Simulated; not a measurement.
# CHF3 + FH: molecular dynamics

Purpose: to follow the two partners and see whether they stay together, part or react. The start is relaxed first. Runs: 300 steps of 0.5 fs under a Langevin thermostat at 700 K. SMILES of the start: F.FC(F)F.

All numbers below are computed with an electronic-structure code (RKS B3LYP/def2-SVP).

### Step 1. Starting point

Bond lengths: F1–H2 0.933 Å, F3–C4 1.323 Å, C4–F5 1.323 Å, C4–F6 1.339 Å, C4–H7 1.103 Å. Angles: F3–C4–F5 108.9°, F3–C4–F6 107.7°, F3–C4–H7 111.1°, F5–C4–F6 107.9°, F5–C4–H7 111.0°, F6–C4–H7 110.1°.

Structure file:

```xyz
7

F     0.0405   -0.1081   -3.1444
H    -0.1305    0.1089   -2.2533
F    -1.0629   -0.5851    1.5224
C     0.0289    0.0449    1.1209
F     1.0560   -0.7860    1.1954
F    -0.1407    0.3751   -0.1651
H     0.2088    0.9504    1.7241
```

### Step 2. Relaxing the start

input.yaml

```yaml
crystal:
  periodic: [false, false, false]
  atoms:
    - { symbol: F, position_ang: [0.0405, -0.1081, -3.1444] }
    - { symbol: H, position_ang: [-0.1305, 0.1089, -2.2533] }
    - { symbol: F, position_ang: [-1.0629, -0.5851, 1.5224] }
    - { symbol: C, position_ang: [0.0289, 0.0449, 1.1209] }
    - { symbol: F, position_ang: [1.056, -0.786, 1.1954] }
    - { symbol: F, position_ang: [-0.1407, 0.3751, -0.1651] }
    - { symbol: H, position_ang: [0.2088, 0.9504, 1.7241] }
basis:
  gaussian: { orbitals: def2-SVP }
hamiltonian:
  xc: b3lyp
relax:
  f_tol: 0.02
  max_steps: 40
output:
  orbitals: {}
```

On the command line:

```sh
dft run input.yaml --threads 1 --pin off --max-ram 2048MiB --backend cpu --events-out ev --progress --plain --runs-dir out
```

The program printed, shortened:

```text
Warning: RAYON_NUM_THREADS=1 ignored (pool sized by the plan → 1); use --threads N
[...]
Functional definition: B3LYP
[...]
835 factors; integrals over basis functions are off by at most 4.1e-4 eV
[...]
mean field -11927.68013607 eV, -438.3341601287 hartree, gradient 6.3e-5 eV, S^2 0.000000; 0 other end points of the search recorded, 0 dependent functions left out
[...]
reference -11927.68029116 eV, -438.3341658279 hartree; 22, 22 occupied and 58, 58 virtual orbitals, 835 factors
relax step   1: F+E_penalty+E_count = -11927.68013607 eV  Δ(F+E_penalty+E_count) = +0.000e0 eV  max|allowed force component| = 5.382e-1 eV/Å  Δτ_max = 0.0000 Å  (23 SCF iters, accepted)
[...]
relax step   5: F+E_penalty+E_count = -11927.71469951 eV  Δ(F+E_penalty+E_count) = -4.599e-3 eV  max|allowed force component| = 4.056e-1 eV/Å  Δτ_max = 0.1466 Å  (26 SCF iters, accepted)
[...]
relax step   9: F+E_penalty+E_count = -11927.73031142 eV  Δ(F+E_penalty+E_count) = -3.134e-3 eV  max|allowed force component| = 2.146e-2 eV/Å  Δτ_max = 0.0984 Å  (28 SCF iters, accepted)
[...]
relax step  13: F+E_penalty+E_count = -11927.73933189 eV  Δ(F+E_penalty+E_count) = -2.902e-3 eV  max|allowed force component| = 3.204e-1 eV/Å  Δτ_max = 0.1069 Å  (26 SCF iters, accepted)
[...]
relax step  17: F+E_penalty+E_count = -11927.74710491 eV  Δ(F+E_penalty+E_count) = +3.213e-5 eV  max|allowed force component| = 1.693e-1 eV/Å  Δτ_max = 0.0359 Å  (29 SCF iters, rejected (line search))
[...]
relax step  18: F+E_penalty+E_count = -11927.74859729 eV  Δ(F+E_penalty+E_count) = -1.460e-3 eV  max|allowed force component| = 1.820e-2 eV/Å  Δτ_max = 0.0179 Å  (29 SCF iters, accepted)
835 factors; integrals over basis functions are off by at most 5.1e-4 eV
mean field -11927.74859729 eV, -438.3366760320 hartree, gradient 7.2e-6 eV, S^2 0.000000; 1 other end points of the search recorded, 0 dependent functions left out
[...]
reference -11927.74874511 eV, -438.3366814644 hartree; 22, 22 occupied and 58, 58 virtual orbitals, 835 factors
Total energy: -11927.74874511 eV, -438.3366814644 hartree
Atom 0 at    -0.107655    -0.630269    -2.276732 Å, force    -0.001254     0.017032     0.014233 eV/Å
Atom 1 at    -0.105610     0.163992    -1.797427 Å, force    -0.000952    -0.016800    -0.018203 eV/Å
Atom 2 at    -1.029766    -0.668386     0.819769 Å, force     0.009575     0.004022    -0.002744 eV/Å
Atom 3 at     0.046952     0.104492     0.872888 Å, force    -0.003691     0.002626     0.001630 eV/Å
Atom 4 at     1.131483    -0.626134     0.652158 Å, force    -0.002211    -0.001296     0.001230 eV/Å
Atom 5 at    -0.047492     1.031738    -0.113671 Å, force     0.000564    -0.004500     0.007351 eV/Å
Atom 6 at     0.112189     0.624667     1.843015 Å, force    -0.002031    -0.001084    -0.003496 eV/Å
Dipole moment:     0.027091     0.431469     0.580695 e Å
```

Run time: 32 s. Hardware: 1 thread of Intel Xeon 6975P-C (Granite Rapids), shared host; peak memory 0.18 GiB.

Relaxation path:

```csv
step,energy from step 1 (eV),largest force component (eV/Å)
1,0.0000,0.5382
2x,0.0198,1.9930
3,-0.0187,0.4560
4,-0.0300,0.1593
5,-0.0346,0.4056
6,-0.0453,0.2649
7,-0.0470,0.1818
8x,-0.0326,1.0928
9,-0.0502,0.0215
10,-0.0505,0.3856
11,-0.0530,0.0856
12,-0.0563,0.1654
13,-0.0592,0.3204
14x,-0.0279,1.5545
15,-0.0652,0.0615
16,-0.0670,0.2229
17x,-0.0670,0.1693
18,-0.0685,0.0182
```

Step 1 is the start. 4 steps were tried and not accepted (marked x).

After: Bond lengths: F1–H2 0.928 Å, F3–C4 1.326 Å, C4–F5 1.326 Å, C4–F6 1.357 Å, C4–H7 1.103 Å. Angles: F3–C4–F5 109.6°, F3–C4–F6 108.2°, F3–C4–H7 111.0°, F5–C4–F6 108.2°, F5–C4–H7 111.0°, F6–C4–H7 108.7°.

### Step 3. The run

300 steps of 0.5 fs under a Langevin thermostat at 700 K, from the relaxed start.

input.yaml

```yaml
crystal:
  periodic: [false, false, false]
  atoms:
    - { symbol: F, position_ang: [-0.107655, -0.630269, -2.276732] }
    - { symbol: H, position_ang: [-0.10561, 0.163992, -1.797427] }
    - { symbol: F, position_ang: [-1.029766, -0.668386, 0.819769] }
    - { symbol: C, position_ang: [0.046952, 0.104492, 0.872888] }
    - { symbol: F, position_ang: [1.131483, -0.626134, 0.652158] }
    - { symbol: F, position_ang: [-0.047492, 1.031738, -0.113671] }
    - { symbol: H, position_ang: [0.112189, 0.624667, 1.843015] }
basis:
  gaussian: { orbitals: def2-SVP }
hamiltonian:
  xc: b3lyp
md:
  timestep: 0.5
  n_steps: 300
  ensemble: nvt_langevin
  temperature: 700.0
  initial_velocities: maxwell_boltzmann
  seed: 353371
  friction: 1.0
```

On the command line:

```sh
dft run input.yaml --threads 1 --pin off --max-ram 2048MiB --backend cpu --events-out ev --progress --plain --runs-dir out
```

The program printed, shortened:

```text
Warning: RAYON_NUM_THREADS=1 ignored (pool sized by the plan → 1); use --threads N
[...]
Functional definition: B3LYP
[...]
839 factors; integrals over basis functions are off by at most 4.4e-4 eV
[...]
mean field -11927.74859716 eV, -438.3366760273 hartree, gradient 7.3e-6 eV, S^2 0.000000; 0 other end points of the search recorded, 0 dependent functions left out
[...]
reference -11927.74874383 eV, -438.3366814171 hartree; 22, 22 occupied and 58, 58 virtual orbitals, 839 factors
md step     0: t =     0.00 fs  T =   600.0 K  F+E_penalty+E_count = -11927.74859716 eV  E_kin = 0.542892 eV  (26 SCF iters)
[...]
md step    22: t =    11.00 fs  T =   679.9 K  F+E_penalty+E_count = -11927.67904330 eV  E_kin = 0.615223 eV  (30 SCF iters)
[...]
md step    44: t =    22.00 fs  T =  1019.0 K  F+E_penalty+E_count = -11927.62986260 eV  E_kin = 0.922001 eV  (29 SCF iters)
[...]
md step    66: t =    33.00 fs  T =   720.2 K  F+E_penalty+E_count = -11927.60163123 eV  E_kin = 0.651660 eV  (29 SCF iters)
[...]
md step    88: t =    44.00 fs  T =   450.7 K  F+E_penalty+E_count = -11927.59184052 eV  E_kin = 0.407762 eV  (30 SCF iters)
md step    89: t =    44.50 fs  T =   691.1 K  F+E_penalty+E_count = -11927.59459866 eV  E_kin = 0.625310 eV  (29 SCF iters)
```

### Step 4. The log goes on: dynamics from the start

The log, continued, shortened:

```text
md step    90: t =    45.00 fs  T =   764.9 K  F+E_penalty+E_count = -11927.59750943 eV  E_kin = 0.692107 eV  (30 SCF iters)
[...]
md step   119: t =    59.50 fs  T =   908.1 K  F+E_penalty+E_count = -11927.43326858 eV  E_kin = 0.821677 eV  (29 SCF iters)
[...]
md step   148: t =    74.00 fs  T =   572.3 K  F+E_penalty+E_count = -11927.56667529 eV  E_kin = 0.517785 eV  (29 SCF iters)
[...]
md step   177: t =    88.50 fs  T =   412.2 K  F+E_penalty+E_count = -11927.53486386 eV  E_kin = 0.372981 eV  (30 SCF iters)
[...]
md step   205: t =   102.50 fs  T =   359.8 K  F+E_penalty+E_count = -11927.54061358 eV  E_kin = 0.325574 eV  (26 SCF iters)
md step   206: t =   103.00 fs  T =  1046.2 K  F+E_penalty+E_count = -11927.51718322 eV  E_kin = 0.946631 eV  (29 SCF iters)
```

### Step 5. The output, continued: dynamics from the start

Output, continued, shortened:

```text
md step   207: t =   103.50 fs  T =   643.3 K  F+E_penalty+E_count = -11927.46820062 eV  E_kin = 0.582030 eV  (28 SCF iters)
[...]
md step   230: t =   115.00 fs  T =   801.7 K  F+E_penalty+E_count = -11927.44558689 eV  E_kin = 0.725421 eV  (29 SCF iters)
[...]
md step   253: t =   126.50 fs  T =   406.6 K  F+E_penalty+E_count = -11927.50131139 eV  E_kin = 0.367882 eV  (29 SCF iters)
[...]
md step   276: t =   138.00 fs  T =   685.2 K  F+E_penalty+E_count = -11927.44841227 eV  E_kin = 0.619960 eV  (29 SCF iters)
[...]
md step   299: t =   149.50 fs  T =   824.0 K  F+E_penalty+E_count = -11927.32994125 eV  E_kin = 0.745556 eV  (29 SCF iters)
[...]
md step   300: t =   150.00 fs  T =  1152.2 K  F+E_penalty+E_count = -11927.34954354 eV  E_kin = 1.042489 eV  (27 SCF iters)
Total energy: -11927.34969197 eV, -438.3220165320 hartree
Atom 0 at    -0.008253    -0.748606    -2.319896 Å, force    -0.184686    -0.914448    -0.221791 eV/Å
Atom 1 at     0.179245     0.119429    -2.123674 Å, force     0.191054     0.904635     0.193335 eV/Å
Atom 2 at    -0.935284    -0.618908     0.624999 Å, force    -0.307938    -0.234291    -0.538758 eV/Å
Atom 3 at     0.057094     0.283344     0.673055 Å, force     0.726960    -4.489165     4.386883 eV/Å
Atom 4 at     1.235872    -0.409602     0.544458 Å, force    -0.608542     0.782601    -0.409964 eV/Å
Atom 5 at    -0.086416     1.111328    -0.254129 Å, force    -0.086192     2.877039    -2.501565 eV/Å
Atom 6 at     0.020417     0.601101     1.751256 Å, force     0.269345     1.073629    -0.908141 eV/Å
Dipole moment:     0.035901     0.580045     0.313065 e Å
```

It took 8.5 min on 1 thread of Intel Xeon 6975P-C (Granite Rapids), shared host; peak memory 0.25 GiB.

### Step 6. The trajectory

The trajectory, every 12 steps (energies from step 0):

```csv
time (fs),T (K),potential energy change (meV/atom),closest contact of the partners (Å)
0.0,600,0.0,1.90
6.0,590,7.8,1.88
12.0,645,15.9,1.85
18.0,699,23.5,1.95
24.0,734,13.8,2.05
30.0,486,19.8,2.10
36.0,580,20.0,2.15
42.0,927,15.3,2.11
48.0,625,69.0,2.12
54.0,753,31.4,1.99
60.0,752,52.6,1.88
66.0,551,39.7,1.95
72.0,508,39.0,2.01
78.0,640,27.4,1.99
84.0,613,47.8,1.99
90.0,796,27.9,2.04
96.0,742,49.9,2.06
102.0,424,28.0,2.16
108.0,786,78.9,2.06
114.0,479,45.6,2.16
120.0,769,37.5,2.15
126.0,215,37.4,2.12
132.0,863,50.0,2.14
138.0,685,42.9,2.09
144.0,627,92.7,2.15
150.0,1152,57.0,2.13
```

time (fs), T (K) and a bar:
```
      0.0        600 #########
      6.5        560 ########
     13.0        349 
     19.5        989 #######################
     26.0        508 ######
     32.5        747 ##############
     39.0        823 #################
     45.5        372 #
     52.0        874 ###################
     58.5        423 ###
     65.0        769 ###############
     71.5        753 ###############
     78.5        677 ############
     85.0        761 ###############
     91.5       1177 ##############################
     98.0        752 ###############
    104.5        529 #######
    111.0        849 ##################
    117.5        436 ###
    124.0        482 #####
    130.5        557 ########
    137.0        984 #######################
    143.5        872 ###################
    150.0       1152 #############################
```

### Step 7. Positions and forces

Extended XYZ, with forces in eV/Å:

```xyz
7
time_fs=19.0 T=935 dE=0.1990
F    -0.122   -0.651   -2.311    0.478    0.700    0.728
H     0.260   -0.015   -1.722   -0.471   -0.669   -0.785
F    -1.025   -0.670    0.801   -1.087   -0.151    0.054
C    -0.003    0.121    0.857    2.483   -0.964   -0.923
F     1.122   -0.648    0.655   -0.664    0.521   -0.479
F    -0.064    1.053   -0.123   -0.081   -0.343    0.205
H     0.210    0.571    1.800   -0.657    0.906    1.200
7
time_fs=37.5 T=712 dE=0.1964
F    -0.073   -0.662   -2.291   -1.168   -1.257   -1.180
H     0.442   -0.147   -1.774    1.181    1.282    1.122
F    -0.988   -0.697    0.758   -0.071    0.697   -0.001
C     0.069    0.138    0.829   -1.554   -0.456    1.639
F     1.116   -0.644    0.641    0.897    0.570   -0.562
F    -0.070    1.087   -0.116    0.603   -0.533    0.091
H     0.098    0.618    1.863    0.112   -0.303   -1.109
7
time_fs=56.0 T=684 dE=0.2479
F    -0.051   -0.660   -2.271    0.774    1.580    1.182
H     0.281    0.074   -1.733   -0.785   -1.557   -1.252
F    -0.946   -0.781    0.756    0.075    1.406    0.104
C     0.053    0.125    0.860    0.221   -1.983   -0.416
F     1.164   -0.625    0.599   -0.387    1.423    0.166
F    -0.075    1.086   -0.121    0.176   -1.017    1.299
H     0.101    0.536    1.911   -0.075    0.147   -1.083
7
time_fs=75.0 T=724 dE=0.2017
F    -0.061   -0.658   -2.317    0.392    1.055    0.771
H     0.186    0.094   -1.788   -0.415   -0.993   -0.786
F    -0.933   -0.747    0.710   -0.494    0.443    0.217
C     0.066    0.110    0.839    0.332   -1.287   -1.941
F     1.179   -0.648    0.548   -0.820    1.829    0.509
F    -0.096    1.104   -0.131    0.601   -1.203    1.120
H     0.067    0.566    1.834    0.405    0.156    0.110
7
time_fs=94.0 T=279 dE=0.4058
F    -0.025   -0.699   -2.333    0.452    2.245    0.775
H     0.156    0.204   -2.013   -0.464   -2.233   -0.743
F    -0.925   -0.715    0.693   -0.983    0.476    0.442
C     0.042    0.178    0.782    1.716   -3.401   -0.967
F     1.171   -0.605    0.538   -0.701    1.732    0.503
F    -0.077    1.089   -0.133   -0.152    1.156   -2.247
H     0.102    0.750    1.666    0.133    0.024    2.236
7
time_fs=112.5 T=589 dE=0.4464
F    -0.044   -0.759   -2.304   -0.162   -0.716   -0.204
H     0.145    0.101   -2.062    0.161    0.732    0.204
F    -0.958   -0.620    0.683   -0.557    0.574    0.177
C     0.044    0.261    0.744    1.429   -3.819    4.201
F     1.169   -0.583    0.573   -1.058    2.162   -0.023
F    -0.081    1.124   -0.169    0.215    1.980   -2.486
H     0.104    0.770    1.808   -0.028   -0.915   -1.870
7
time_fs=131.0 T=550 dE=0.2366
F    -0.037   -0.727   -2.346   -0.523   -2.379   -0.889
H     0.140    0.087   -2.041    0.525    2.400    0.926
F    -0.960   -0.635    0.646   -1.341   -0.975   -0.012
C     0.014    0.205    0.768    2.730   -2.123    0.190
F     1.208   -0.508    0.557   -1.365    1.026    0.311
F    -0.073    1.096   -0.175   -0.035    1.443   -0.988
H     0.054    0.612    1.772    0.010    0.608    0.463
7
time_fs=150.0 T=1152 dE=0.3991
F    -0.008   -0.749   -2.320   -0.185   -0.914   -0.222
H     0.179    0.119   -2.124    0.191    0.905    0.193
F    -0.935   -0.619    0.625   -0.308   -0.234   -0.539
C     0.057    0.283    0.673    0.727   -4.489    4.387
F     1.236   -0.410    0.544   -0.609    0.783   -0.410
F    -0.086    1.111   -0.254   -0.086    2.877   -2.502
H     0.020    0.601    1.751    0.269    1.074   -0.908
```

### Step 8. Outcome

| quantity | value |
| --- | --- |
| relaxation of the start | 13 moves, 0.068 eV lower |
| length | 300 steps of 0.5 fs |
| temperature, first and last step | 600 and 1152 K |
| temperature, second half | mean 677 K, from 215 to 1330 K |
| potential energy, second half | +48 meV/atom from the start |
| bonds formed or broken | 0 |

What this shows: Against a set 700 K the second half averages 677 K with a spread of 194 K. A friction of 1 per fs wipes out velocities within 1 fs: the temperature is held, but the motion is overdamped and says nothing of rates. The bonding pattern survives the run. The partners' closest contact goes from 1.90 to 2.13 Å: they stay in touch over this short run. A run of 150 fs with 7 atoms shows the motion but fixes no equilibrium value. The nuclei move classically, without zero-point motion, which matters most for hydrogen.
